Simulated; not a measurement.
Method: DFT PBE, scalar-relativistic, plane waves, PAW. All cells share a 420 eV cutoff and Γ-centred k meshes spaced at most about 0.3 Å⁻¹ (about 0.25 or finer for metals, 2π included). No spin polarisation.

Each guess is relaxed in cell and atoms at zero pressure, on a coarse mesh first where it starts far from rest and then on a converged one. The steps can't lower the symmetry of the start, but it can rise. Energies are static (0 K, no zero-point motion).

Two unrelaxed guesses for Ga₂Ge₃O:

A.

```yaml
crystal:
  lattice:
    - [3.48840, 0.00000, 0.00000]
    - [0.00000, 3.48840, 0.00000]
    - [0.00000, 0.00000, 8.50366]
  atoms:
    - { symbol: Ga, position: [0.00000, 0.00000, 0.00948] }
    - { symbol: Ga, position: [0.50000, 0.50000, 0.49382] }
    - { symbol: Ge, position: [0.00000, 0.00000, 0.67095] }
    - { symbol: Ge, position: [0.00000, 0.00000, 0.32576] }
    - { symbol: Ge, position: [0.50000, 0.50000, 0.83418] }
    - { symbol: O, position: [0.50000, 0.50000, 0.16581] }
```

B.

```yaml
crystal:
  lattice:
    - [5.36516, 0.00000, 0.00000]
    - [-2.68258, 4.64637, 0.00000]
    - [0.00000, 0.00000, 4.40165]
  atoms:
    - { symbol: Ga, position: [0.66667, 0.33333, 0.29300] }
    - { symbol: Ga, position: [0.33333, 0.66667, 0.70700] }
    - { symbol: Ge, position: [0.50000, 0.00000, 0.00000] }
    - { symbol: Ge, position: [0.00000, 0.50000, 0.00000] }
    - { symbol: Ge, position: [0.50000, 0.50000, 0.00000] }
    - { symbol: O, position: [0.00000, 0.00000, 0.50000] }
```

Problem. Do they relax into the same structure? If not, which is lower?

Solution. No. A ends lower, by 0.62 eV/atom. A: P4mm at 17.2 Å³/atom → P4mm at 18.5 Å³/atom; B: P-3m1 at 18.3 Å³/atom → P6/mmm at 19.3 Å³/atom. Counting Ga or Ge atoms around O (for each partner element, those within 1.25 times its shortest distance or 1.15 times the sum of covalent radii, where it is the nearest in units of that sum or under 1.3; the shortest distance is added where it is long for a bond), the end of A has O 2 and the end of B has O 6 from 2.9 Å. The end of A and the end of B both hold Ge–Ge nets. End of A. Conventional cell: a = 3.756 Å, c = 7.869 Å. Ga on its first site is surrounded by 2 Ge at 2.63–2.64 Å and 4 O at 2.66 Å; Ge on its first site is surrounded by 5 Ge at 2.60–2.72 Å and 1 Ga at 2.64 Å; O is surrounded by 1 Ge at 1.94 Å, 1 Ga at 2.09 Å and 4 Ga at 2.66 Å; 3 more sites not described. End of B. Conventional cell: a = 5.072 Å, c = 5.184 Å. Ga is surrounded by 3 Ga at 2.93 Å, 3 O at 2.93 Å and 6 Ge at 2.98 Å; Ge is surrounded by 4 Ge at 2.54 Å and 4 Ga at 2.98 Å; around O lie 6 Ga at 2.93 Å (long contacts).

Ends held by symmetry can be saddle points.
